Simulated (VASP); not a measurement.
VASP 6.6.1 run: Be$_{2}$C

INCAR

```
LREAL = .FALSE.
NBANDS = 11
LWAVE = .FALSE.
ENCUT = 520
ISMEAR = -1
ISIF = 2
LASPH = .TRUE.
NELM = 99
METAGGA = RTPSS
PREC = Accurate
EDIFF = 1E-7
SIGMA = 0.02
NSW = 0
LCHARG = .FALSE.
IBRION = -1
```

KPOINTS

```
KPOINTS created by Atomic Simulation Environment
0
Gamma
10 10 10
0 0 0
```

POSCAR

```
C  Be
 1.0000000000000000
     0.0000000000000000    2.1604856385000000    2.1496832103000001
     2.1604856385000000    0.0000000000000000    2.1496832103000001
     2.1604856385000000    2.1604856385000000    0.0000000000000000
 C   Be
   1   2
Cartesian
  0.0000000000000000  0.0000000000000000  0.0000000000000000
  1.0802428192500000  1.0802428192500000  1.0748416051500000
  3.2407284577500004  3.2407284577500004  3.2245248154500001
```

The recommended PBE PAW datasets give the neutral cell 8 valence electrons.

Command

```
mpirun -np 1 vasp_std
```

Question: Predict the outcome of this run.

Answer: It converged. Results: gap between bands v and c on the k mesh 0.86 eV; least direct gap on the k mesh 4.28 eV; pressure 1.8 GPa. Band v is the last that the valence electrons fill when counted band by band, and c is the next.

OSZICAR

```
N       E                     dE             d eps       ncg     rms          rms(c)
DAV:   1     0.233804267646E+02    0.23380E+02   -0.46118E+03  2244   0.832E+02
DAV:   2    -0.115338728702E+02   -0.34914E+02   -0.32671E+02  3311   0.181E+02
DAV:   3    -0.132243395759E+02   -0.16905E+01   -0.16756E+01  3278   0.336E+01
DAV:   4    -0.132423832154E+02   -0.18044E-01   -0.18035E-01  3090   0.399E+00
DAV:   5    -0.132425574248E+02   -0.17421E-03   -0.17420E-03  3128   0.345E-01    0.544E+00
DAV:   6    -0.206792834184E+02   -0.74367E+01   -0.19459E+01  2244   0.443E+01    0.230E+00
DAV:   7    -0.207372132028E+02   -0.57930E-01   -0.20926E-01  3154   0.445E+00    0.146E+00
DAV:   8    -0.207309542739E+02    0.62589E-02   -0.49180E-02  2578   0.144E+00    0.248E-01
DAV:   9    -0.207288699308E+02    0.20843E-02   -0.78770E-03  2694   0.446E-01    0.416E-02
DAV:  10    -0.207291199843E+02   -0.25005E-03   -0.33619E-04  2499   0.157E-01    0.552E-02
DAV:  11    -0.207291233459E+02   -0.33616E-05   -0.16379E-05  2966   0.299E-02    0.251E-02
DAV:  12    -0.207291252811E+02   -0.19352E-05   -0.32175E-06  2536   0.111E-02    0.565E-03
DAV:  13    -0.207291254230E+02   -0.14191E-06   -0.10137E-07  1961   0.288E-03    0.203E-03
DAV:  14    -0.207291254930E+02   -0.70036E-07   -0.29868E-09  1305   0.637E-04
   1 F= -.20729125E+02 E0= -.20729125E+02  d E =-.152281E-10
```

On sound settings PBE gives a gap of 1.09 eV on its mesh and a pressure of 2.5 GPa for the intended cell.

Cost: the VASP run behind this (3 atoms in its input) needed 46 s on one MPI rank of Intel Xeon Platinum 8488C. The host was shared with other jobs.
